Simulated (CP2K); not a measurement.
**PBE/SZV on InGaAs2: a test of settings**

Which settings matter? One reference run, then one change at a time; some changes are unwise on purpose.

Program: CP2K 2026.2. Level of theory: PBE/SZV, atoms fixed, no spin polarisation. These are calculated values, not measurements.

### 1 The starting structure

Symmetry: P-4m2, No. 115, tetragonal system. Conventional cell: a = 4.156 Å, b = 4.156 Å, c = 5.914 Å, α = 90.00°, β = 90.00°, γ = 90.00°. Ga (site symmetry -4m2) has 4 As at 2.48 Å as nearest neighbours. Around As (site symmetry 2mm) lie 2 Ga at 2.48 Å and 2 In at 2.62 Å. In (site symmetry -4m2) has 4 As at 2.62 Å as nearest neighbours.

As a file:

```
CELL_PARAMETERS angstrom
4.15598 0.00000 0.00000
0.00000 4.15598 0.00000
0.00000 0.00000 5.91352
ATOMIC_POSITIONS crystal
Ga 0.00000 0.00000 0.00000
As 0.00000 0.50000 0.23007
In 0.50000 0.50000 0.50000
As 0.50000 0.00000 0.76993
```

The structure type (ordered alloy on zincblende lattice) is imposed and need not be the compound's stable one.

### 2 The reference run

A small atomic basis brings errors of its own in gap and pressure, and the grid adds noise to the pressure.

Input file run.inp:

```
&GLOBAL
 PROJECT run
 RUN_TYPE ENERGY_FORCE
 PRINT_LEVEL LOW
&END GLOBAL
&FORCE_EVAL
 METHOD QS
 STRESS_TENSOR ANALYTICAL
 &DFT
  BASIS_SET_FILE_NAME BASIS_MOLOPT
  POTENTIAL_FILE_NAME GTH_POTENTIALS
  &QS
   EXTRAPOLATION USE_GUESS
  &END QS
  &MGRID
   CUTOFF 500
   REL_CUTOFF 50
  &END MGRID
  &XC
   &XC_FUNCTIONAL PBE
   &END XC_FUNCTIONAL
  &END XC
  &KPOINTS
   SCHEME MONKHORST-PACK 5 5 3
   SYMMETRY F
   FULL_GRID F
  &END KPOINTS
  &SCF
   ADDED_MOS 10
   EPS_SCF 1e-6
   MAX_SCF 80
   &DIAGONALIZATION
   &END DIAGONALIZATION
   &MIXING
    METHOD BROYDEN_MIXING
    ALPHA 0.3
   &END MIXING
   &SMEAR
    METHOD FERMI_DIRAC
    ELECTRONIC_TEMPERATURE [K] 232
   &END SMEAR
   &PRINT
    &ITERATION_INFO
    &END ITERATION_INFO
   &END PRINT
  &END SCF
  &PRINT
   &BAND_STRUCTURE
    FILE_NAME bands.bs
    ADDED_MOS 6
    &KPOINT_SET
     UNITS B_VECTOR
     SPECIAL_POINT 0.00000000 0.00000000 0.00000000
     NPOINTS 0
    &END KPOINT_SET
    &KPOINT_SET
     UNITS B_VECTOR
     SPECIAL_POINT 0.00000000 0.50000000 0.00000000
     NPOINTS 0
    &END KPOINT_SET
    &KPOINT_SET
     UNITS B_VECTOR
     SPECIAL_POINT 0.50000000 0.50000000 0.00000000
     NPOINTS 0
    &END KPOINT_SET
    &KPOINT_SET
     UNITS B_VECTOR
     SPECIAL_POINT 0.00000000 0.00000000 0.50000000
     NPOINTS 0
    &END KPOINT_SET
    &KPOINT_SET
     UNITS B_VECTOR
     SPECIAL_POINT 0.00000000 0.50000000 0.50000000
     NPOINTS 0
    &END KPOINT_SET
    &KPOINT_SET
     UNITS B_VECTOR
     SPECIAL_POINT 0.50000000 0.50000000 0.50000000
     NPOINTS 0
    &END KPOINT_SET
   &END BAND_STRUCTURE
  &END PRINT
 &END DFT
 &SUBSYS
  &CELL
   A 4.15598026 0.00000000 0.00000000
   B -0.00000000 4.15598026 0.00000000
   C -0.00000000 -0.00000000 5.91351665
  &END CELL
  &COORD
   SCALED
   Ga 0.00000000 0.00000000 -0.00000000
   As 0.00000000 0.50000000 0.23007135
   In 0.50000000 0.50000000 0.50000000
   As 0.50000000 -0.00000000 0.76992865
  &END COORD
  &KIND Ga
   BASIS_SET SZV-MOLOPT-SR-GTH
   POTENTIAL GTH-PBE
  &END KIND
  &KIND As
   BASIS_SET SZV-MOLOPT-SR-GTH
   POTENTIAL GTH-PBE
  &END KIND
  &KIND In
   BASIS_SET SZV-MOLOPT-SR-GTH
   POTENTIAL GTH-PBE
  &END KIND
 &END SUBSYS
 &PRINT
  &STRESS_TENSOR
  &END STRESS_TENSOR
  &FORCES
  &END FORCES
 &END PRINT
&END FORCE_EVAL
```

Command:

```console
$ cp2k.psmp -i run.inp
```

Output, shortened:

```text
[...]
 CP2K| version string:                                       CP2K version 2026.2
[...]
                             - Atoms:                                          4
[...]
                             - Spherical basis functions:                     26
[...]
 Number of electrons:                                                         36
[...]
     1 NoMix/Diag. 0.30E+00    0.3     1.11675204      -143.5060746763 -1.44E+02
[...]
    11 Broy./Diag. 0.30E+00    0.4     0.00000032      -143.5198377898 -3.64E-06
  *** SCF run converged in    11 steps ***
[...]
  Overlap energy of the core charge distribution:               0.00000000415545
  Self energy of the core charge distribution:               -214.36939796136068
  Core Hamiltonian energy:                                     63.86172784095157
  Hartree energy:                                              27.87928937829196
  Exchange-correlation energy:                                -20.89144459355579
  Electronic entropic energy:                                  -0.00001245839420
  Fermi energy:                                                 0.16815663306958
  Total energy:                                              -143.51983778975088
  Total energy (extrapolated to T->0):                       -143.51983156055377
[...]
 ENERGY| Total FORCE_EVAL ( QS ) energy [hartree]           -143.519839052608148
 FORCES| Atomic forces [hartree/bohr]
 FORCES|   Atom     x               y               z               |f|
 FORCES|      1  1.89155155E-07  1.88382394E-07 -2.04987454E-08   2.67745771E-07
 FORCES|      2 -3.19905980E-11 -1.49210984E-10 -5.34398314E-04   5.34398314E-04
 FORCES|      3  3.87141231E-09  3.51340116E-09 -6.07505560E-09   8.01486878E-09
 FORCES|      4 -3.38815858E-10  3.50251180E-11  5.34594731E-04   5.34594731E-04
 FORCES| Sum     1.92655761E-07  1.91781609E-07  1.69843232E-07
 FORCES| Total atomic force                                       3.20535726E-07
 STRESS| Analytical stress tensor [bar]
 STRESS|                        x                   y                   z
 STRESS|      x        5.38724632343E+04   2.82896940377E-02   3.03437882268E-02
 STRESS|      y        2.82896940377E-02   5.38741574313E+04   2.85397637103E-02
 STRESS|      z        3.03437882268E-02   2.85397637103E-02   5.45029016608E+04
 STRESS| 1/3 Trace                                             5.40831741088E+04
 STRESS| Determinant                                           1.58185600907E+14
[...]
```

Run time: 4.9 s. Hardware: 2 threads of Arm Neoverse V1, shared host; peak memory 0.3 GiB.

Gap 0.11 eV; pressure 5.4 GPa.

### 3 Change: CUTOFF = 120

Changes to run.inp since step 2:

```diff
@@ -15,3 +15,3 @@
   &MGRID
-   CUTOFF 500
+   CUTOFF 120
    REL_CUTOFF 50
```

Command:

```console
$ cp2k.psmp -i run.inp
```

Output, shortened:

```text
[...]
 CP2K| version string:                                       CP2K version 2026.2
[...]
                             - Atoms:                                          4
[...]
                             - Spherical basis functions:                     26
[...]
 Number of electrons:                                                         36
[...]
     1 NoMix/Diag. 0.30E+00    0.2     1.10890109      -143.6495645719 -1.44E+02
[...]
    11 Broy./Diag. 0.30E+00    0.2     0.00000023      -143.6640794971 -4.32E-06
  *** SCF run converged in    11 steps ***
[...]
  Overlap energy of the core charge distribution:               0.00000000415545
  Self energy of the core charge distribution:               -214.36939796136068
  Core Hamiltonian energy:                                     63.85476148137867
  Hartree energy:                                              27.79868317034578
  Exchange-correlation energy:                                -20.94811067331572
  Electronic entropic energy:                                  -0.00001551846381
  Fermi energy:                                                 0.16647491149973
  Total energy:                                              -143.66407949712871
  Total energy (extrapolated to T->0):                       -143.66407173789682
[...]
 ENERGY| Total FORCE_EVAL ( QS ) energy [hartree]           -143.664083479160155
 FORCES| Atomic forces [hartree/bohr]
 FORCES|   Atom     x               y               z               |f|
 FORCES|      1  1.09355619E-08  1.05309113E-08 -1.71959909E-07   1.72628783E-07
 FORCES|      2 -6.86449236E-11 -1.79347699E-11 -1.11301008E-02   1.11301008E-02
 FORCES|      3  8.22735693E-12  6.06907035E-12 -1.24970052E-08   1.24970094E-08
 FORCES|      4 -8.26005372E-11 -5.74949524E-11  1.11302995E-02   1.11302995E-02
 FORCES| Sum     1.07925438E-08  1.04615506E-08  1.42898456E-08
 FORCES| Total atomic force                                       2.07394005E-08
[...]
```

Wall time 3.2 s (2 threads of Arm Neoverse V1, shared host); peak memory 0.17 GiB.

Against the reference run the gap moves by -0.01 eV and the energy by -981.3 meV/atom.

### 4 Change: CUTOFF = 1000

Changes to run.inp since step 3:

```diff
@@ -15,3 +15,3 @@
   &MGRID
-   CUTOFF 120
+   CUTOFF 1000
    REL_CUTOFF 50
```

Command:

```console
$ cp2k.psmp -i run.inp
```

Output, shortened:

```text
[...]
 CP2K| version string:                                       CP2K version 2026.2
[...]
                             - Atoms:                                          4
[...]
                             - Spherical basis functions:                     26
[...]
 Number of electrons:                                                         36
[...]
     1 NoMix/Diag. 0.30E+00    0.5     1.11664227      -143.5061327934 -1.44E+02
[...]
    11 Broy./Diag. 0.30E+00    0.6     0.00000032      -143.5198902752 -3.63E-06
  *** SCF run converged in    11 steps ***
[...]
  Overlap energy of the core charge distribution:               0.00000000415545
  Self energy of the core charge distribution:               -214.36939796136068
  Core Hamiltonian energy:                                     63.86170701544735
  Hartree energy:                                              27.87930687750432
  Exchange-correlation energy:                                -20.89149372748313
  Electronic entropic energy:                                  -0.00001248365923
  Fermi energy:                                                 0.16815172849658
  Total energy:                                              -143.51989027523490
  Total energy (extrapolated to T->0):                       -143.51988403340528
[...]
 ENERGY| Total FORCE_EVAL ( QS ) energy [hartree]           -143.519891527903468
 FORCES| Atomic forces [hartree/bohr]
 FORCES|   Atom     x               y               z               |f|
 FORCES|      1  4.17711290E-08  4.12508152E-08 -1.46187213E-07   1.57534625E-07
 FORCES|      2 -5.79414910E-11 -9.42110823E-11 -5.40929111E-04   5.40929111E-04
 FORCES|      3  1.41557896E-11  1.08919894E-11 -7.26142904E-09   7.26145101E-09
 FORCES|      4 -1.89691901E-10 -4.63618740E-11  5.41125629E-04   5.41125629E-04
 FORCES| Sum     4.15376514E-08  4.11211342E-08  4.30692223E-08
 FORCES| Total atomic force                                       7.26035954E-08
[...]
```

Wall time 8 s (2 threads of Arm Neoverse V1, shared host); peak memory 0.56 GiB.

Against the reference run the gap moves by 0.00 eV and the energy by -0.4 meV/atom.

### 5 Change: CUTOFF = 200

Changes to run.inp since step 4:

```diff
@@ -15,3 +15,3 @@
   &MGRID
-   CUTOFF 1000
+   CUTOFF 200
    REL_CUTOFF 50
```

Command:

```console
$ cp2k.psmp -i run.inp
```

Output, shortened:

```text
[...]
 CP2K| version string:                                       CP2K version 2026.2
[...]
                             - Atoms:                                          4
[...]
                             - Spherical basis functions:                     26
[...]
 Number of electrons:                                                         36
[...]
     1 NoMix/Diag. 0.30E+00    0.2     1.11327667      -143.5222646658 -1.44E+02
[...]
    11 Broy./Diag. 0.30E+00    0.2     0.00000024      -143.5357694212 -3.75E-06
  *** SCF run converged in    11 steps ***
[...]
  Overlap energy of the core charge distribution:               0.00000000415545
  Self energy of the core charge distribution:               -214.36939796136068
  Core Hamiltonian energy:                                     63.86093277197620
  Hartree energy:                                              27.87756790769082
  Exchange-correlation energy:                                -20.90485820803098
  Electronic entropic energy:                                  -0.00001393579103
  Fermi energy:                                                 0.16788491194732
  Total energy:                                              -143.53576942122854
  Total energy (extrapolated to T->0):                       -143.53576245333301
[...]
 ENERGY| Total FORCE_EVAL ( QS ) energy [hartree]           -143.535772007637121
 FORCES| Atomic forces [hartree/bohr]
 FORCES|   Atom     x               y               z               |f|
 FORCES|      1  4.38752784E-09  4.19196722E-09 -1.82457365E-07   1.82558245E-07
 FORCES|      2  1.80092996E-10 -5.30438099E-11 -7.76999412E-04   7.76999412E-04
 FORCES|      3  1.85021957E-09  1.54084932E-09 -8.50637308E-09   8.84058324E-09
 FORCES|      4 -9.13166550E-11  2.22517652E-10  7.77197056E-04   7.77197056E-04
 FORCES| Sum     6.32652375E-09  5.90229037E-09  6.68011347E-09
 FORCES| Total atomic force                                       1.09309583E-08
[...]
```

It took 3.7 s on 2 threads of Arm Neoverse V1, shared host; peak memory 0.19 GiB.

Against the reference run the gap moves by -0.01 eV and the energy by -108.4 meV/atom.

### 6 Change: CUTOFF = 280

Changes to run.inp since step 5:

```diff
@@ -15,3 +15,3 @@
   &MGRID
-   CUTOFF 200
+   CUTOFF 280
    REL_CUTOFF 50
```

Command:

```console
$ cp2k.psmp -i run.inp
```

Output, shortened:

```text
[...]
 CP2K| version string:                                       CP2K version 2026.2
[...]
                             - Atoms:                                          4
[...]
                             - Spherical basis functions:                     26
[...]
 Number of electrons:                                                         36
[...]
     1 NoMix/Diag. 0.30E+00    0.2     1.11585343      -143.5193001495 -1.44E+02
[...]
    11 Broy./Diag. 0.30E+00    0.3     0.00000025      -143.5332009188 -3.71E-06
  *** SCF run converged in    11 steps ***
[...]
  Overlap energy of the core charge distribution:               0.00000000415545
  Self energy of the core charge distribution:               -214.36939796136068
  Core Hamiltonian energy:                                     63.86093580291321
  Hartree energy:                                              27.88000670741184
  Exchange-correlation energy:                                -20.90473225007419
  Electronic entropic energy:                                  -0.00001322195120
  Fermi energy:                                                 0.16798396603438
  Total energy:                                              -143.53320091877112
  Total energy (extrapolated to T->0):                       -143.53319430779553
[...]
 ENERGY| Total FORCE_EVAL ( QS ) energy [hartree]           -143.533203140403003
 FORCES| Atomic forces [hartree/bohr]
 FORCES|   Atom     x               y               z               |f|
 FORCES|      1  4.99413374E-08  4.94654226E-08 -1.45693182E-07   1.61763620E-07
 FORCES|      2 -3.02819130E-11 -8.26529449E-11 -1.75161117E-03   1.75161117E-03
 FORCES|      3  2.08008306E-11  1.64105101E-11 -1.14475341E-08   1.14475648E-08
 FORCES|      4 -2.05395026E-10 -1.48878626E-11  1.75180881E-03   1.75180881E-03
 FORCES| Sum     4.97264613E-08  4.93842923E-08  4.05085777E-08
 FORCES| Total atomic force                                       8.09473542E-08
[...]
```

Wall time 3.9 s (2 threads of Arm Neoverse V1, shared host); peak memory 0.21 GiB.

Against the reference run the gap moves by 0.00 eV and the energy by -90.9 meV/atom.

### 7 Change: KPOINTS = 7x7x7

Changes to run.inp since step 6:

```diff
@@ -15,3 +15,3 @@
   &MGRID
-   CUTOFF 280
+   CUTOFF 500
    REL_CUTOFF 50
@@ -23,3 +23,3 @@
   &KPOINTS
-   SCHEME MONKHORST-PACK 5 5 3
+   SCHEME MONKHORST-PACK 7 7 7
    SYMMETRY F
```

Command:

```console
$ cp2k.psmp -i run.inp
```

Output, shortened:

```text
[...]
 CP2K| version string:                                       CP2K version 2026.2
[...]
                             - Atoms:                                          4
[...]
                             - Spherical basis functions:                     26
[...]
 Number of electrons:                                                         36
[...]
     1 NoMix/Diag. 0.30E+00    0.5     1.11056741      -143.5060746763 -1.44E+02
[...]
    12 Broy./Diag. 0.30E+00    0.6     0.00000052      -143.5209568435  1.69E-06
  *** SCF run converged in    12 steps ***
[...]
  Overlap energy of the core charge distribution:               0.00000000415545
  Self energy of the core charge distribution:               -214.36939796136068
  Core Hamiltonian energy:                                     63.86072259173591
  Hartree energy:                                              27.87880987508040
  Exchange-correlation energy:                                -20.89108872091218
  Electronic entropic energy:                                  -0.00000263224624
  Fermi energy:                                                 0.16805281306014
  Total energy:                                              -143.52095684350860
  Total energy (extrapolated to T->0):                       -143.52095552738547
[...]
 ENERGY| Total FORCE_EVAL ( QS ) energy [hartree]           -143.520953626617825
 FORCES| Atomic forces [hartree/bohr]
 FORCES|   Atom     x               y               z               |f|
 FORCES|      1  1.89135398E-07  1.88358031E-07 -1.60495644E-08   2.67410798E-07
 FORCES|      2 -3.27957169E-11 -1.52379580E-10 -4.28232999E-04   4.28232999E-04
 FORCES|      3  3.87121759E-09  3.51327935E-09 -9.49043663E-09   1.08350286E-08
 FORCES|      4 -3.41543924E-10  3.48391745E-11  4.28428320E-04   4.28428320E-04
 FORCES| Sum     1.92632276E-07  1.91753769E-07  1.69781142E-07
 FORCES| Total atomic force                                       3.20472055E-07
[...]
```

Run time: 8.7 s. Hardware: 2 threads of Arm Neoverse V1, shared host; peak memory 0.31 GiB.

Against the reference run the gap moves by 0.00 eV and the energy by -7.6 meV/atom.

### 8 Change: MAX_SCF = 2

Changes to run.inp since step 7:

```diff
@@ -23,3 +23,3 @@
   &KPOINTS
-   SCHEME MONKHORST-PACK 7 7 7
+   SCHEME MONKHORST-PACK 5 5 3
    SYMMETRY F
@@ -30,3 +30,3 @@
    EPS_SCF 1e-6
-   MAX_SCF 80
+   MAX_SCF 2
    &DIAGONALIZATION
```

Command:

```console
$ cp2k.psmp -i run.inp
```

Output:

```text
[... start of the log left out ...]
 * /| |                                                                        *
 *******************************************************************************

 ===== Routine Calling Stack =====

            4 scf_env_do_scf
            3 qs_energies
            2 qs_forces
            1 CP2K

Program received signal SIGABRT: Process abort signal.

Backtrace for this error:
#0  0x43650323f957 in ???
#1  0x436523af4cac in __pthread_kill_implementation
#2  0x436523a9bfb7 in raise
#3  0x436523a85d37 in abort
#4  0x436503912d83 in ???
#5  0x436503914297 in ???
#6  0x4365047e99ab in ???
#7  0x4365047f3c7b in ???
#8  0x43650466555b in ???
#9  0x4365034f4d13 in ???
#10  0x4365032ea0cf in ???
#11  0x436503bc745f in ???
#12  0x436503bc9d0b in ???
#13  0x4365032e0db3 in ???
#14  0x4365032def13 in ???
#15  0x436523a86573 in __libc_start_call_main
#16  0x436523a86657 in __libc_start_main_impl
#17  0x4365032df06f in ???
#18  0xffffffffffffffff in ???
```

Wall time 1.2 s (2 threads of Arm Neoverse V1, shared host); peak memory 0.29 GiB.

The run did not converge: «SCF run NOT converged».

### 9 What moved

| change | ends | gap (eV) | energy (meV/atom) | pressure (GPa) | time |
| --- | --- | --- | --- | --- | --- |
| none | converged | 0.11 | 0 | 5.4 | 4.9 s |
| CUTOFF = 120 | converged | -0.01 | -981.3 | +14.7 | 3.2 s |
| CUTOFF = 1000 | converged | 0.00 | -0.4 | 0.0 | 8 s |
| CUTOFF = 200 | converged | -0.01 | -108.4 | -0.3 | 3.7 s |
| CUTOFF = 280 | converged | 0.00 | -90.9 | +1.1 | 3.9 s |
| KPOINTS = 7x7x7 | converged | 0.00 | -7.6 | 0.0 | 8.7 s |
| MAX_SCF = 2 | not converged | – | – | – | 1.2 s |

The first row holds values, the others changes from it. Keys are the program's: temperature in eV (tblite) or K (CP2K), cutoffs in Ry, CUTOFP in Å. Among the numerical settings, CUTOFF = 120 moves the energy most (-981.3 meV/atom). 1 of the 6 changes gave no result. The changed runs test settings; they are no properties of the crystal.
